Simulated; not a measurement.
# AlAgSe2: the cost of one run

Computed with an electronic-structure code (DFT PBE, scalar-relativistic, plane waves, PAW, unless a step's input says otherwise).

**1. The structure to begin with**

Symmetry: I-42d, No. 122, tetragonal system. Conventional cell: a = 5.956 Å, b = 5.956 Å, c = 10.750 Å, α = 90.00°, β = 90.00°, γ = 90.00°. Al (site symmetry -4) has 4 Se at 2.43 Å as nearest neighbours. Ag (site symmetry -4) has 4 Se at 2.57 Å as nearest neighbours. Se (site symmetry 2) is surrounded by 2 Al at 2.43 Å and 2 Ag at 2.57 Å.

Structure file:

```
CELL_PARAMETERS angstrom
-2.97800 2.97800 5.37500
2.97800 -2.97800 5.37500
2.97800 2.97800 -5.37500
ATOMIC_POSITIONS crystal
Al 0.50000 0.50000 0.00000
Al 0.25000 0.75000 0.50000
Ag 0.00000 0.00000 0.00000
Ag 0.75000 0.25000 0.50000
Se 0.37500 0.39500 0.52000
Se 0.60500 0.12500 0.98000
Se 0.87500 0.85500 0.48000
Se 0.14500 0.62500 0.02000
```

Source of the structure: the Crystallography Open Database.

**2. Quick check of gap, pressure and forces**

File input.yaml:

```yaml
crystal:
  lattice:
    - [-2.978, 2.978, 5.375]
    - [2.978, -2.978, 5.375]
    - [2.978, 2.978, -5.375]
  atoms:
    - { symbol: Al, position: [0.5, 0.5, 0.0] }
    - { symbol: Al, position: [0.25, 0.75, 0.5] }
    - { symbol: Ag, position: [0.0, 0.0, 0.0] }
    - { symbol: Ag, position: [0.75, 0.25, 0.5] }
    - { symbol: Se, position: [0.375, 0.395, 0.52] }
    - { symbol: Se, position: [0.605, 0.125, 0.98] }
    - { symbol: Se, position: [0.875, 0.855, 0.48] }
    - { symbol: Se, position: [0.145, 0.625, 0.02] }
basis:
  ecutwfc: 420
kpoints:
  mp_grid: { grid: [4, 4, 4] }
hamiltonian:
  xc: pbe
scf:
  occupations: { method: gaussian, width: 0.1 }
output:
  forces: true
  stress: true
  eigenvalues: true
```

On the command line:

```bash
> dft run input.yaml --threads 4 --pin off --max-ram 5120MiB --backend cpu --events-out ev --progress --plain --runs-dir out
```

**Question.** How long does this run take on 4 threads of Intel Xeon Platinum 8488C (Sapphire Rapids), shared host, and how much memory does it need?

About 2.1 s, with a peak of 0.77 GiB.
